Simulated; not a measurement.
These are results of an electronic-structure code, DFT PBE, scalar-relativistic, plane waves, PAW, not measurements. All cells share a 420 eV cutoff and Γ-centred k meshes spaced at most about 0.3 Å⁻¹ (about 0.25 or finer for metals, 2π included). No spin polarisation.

These are static total energies at zero pressure.

**Question.** Which of these relaxed structures of Ga₂PdS₂ is the lowest in energy?
A.

```
Ga Pd S
1.0
     3.51004    0.00000    0.00000
    -1.75502    3.03979    0.00000
     0.00000    0.00000    9.88030
Ga Pd S
2 1 2
Direct
  0.33333 0.66667 0.82407
  0.66667 0.33333 0.17593
  0.00000 0.00000 0.00000
  0.00000 0.00000 0.70054
  0.00000 0.00000 0.29946
```

B.

```
Ga Pd S
1.0
     6.07313   -1.84548    0.00000
     6.07313    1.84548    0.00000
    -0.15362    0.00000    4.42295
Ga Pd S
2 1 2
Direct
  0.41005 0.41005 0.76373
  0.58716 0.58716 0.49556
  0.88325 0.88325 0.16583
  0.78141 0.78141 0.65159
  0.08228 0.08228 0.17036
```

**Answer.** A. The other, B, lies 111 meV/atom higher. Forms: A P-3m1; B Cm. Counting S atoms around Ga and Pd (those within 1.25 times the shortest such distance or 1.15 times the sum of covalent radii, 1.27 where that leaves under three; the shortest distance is added where it exceeds 1.18 times the sum of covalent radii; a slash parts the counts of unlike sites): A has Ga 3, Pd 2 from 3.0 Å; B has Ga 2/3, Pd 3. Both come from invented guesses.

No dispersion correction is applied, so the spacing and binding between layers, chains or molecules are poorly described (P-3m1), and this can change margins and order among such cells. Cells relaxed within their symmetry can be saddle points. Some candidate types were left out of the draw beforehand, so a known form may be missing.
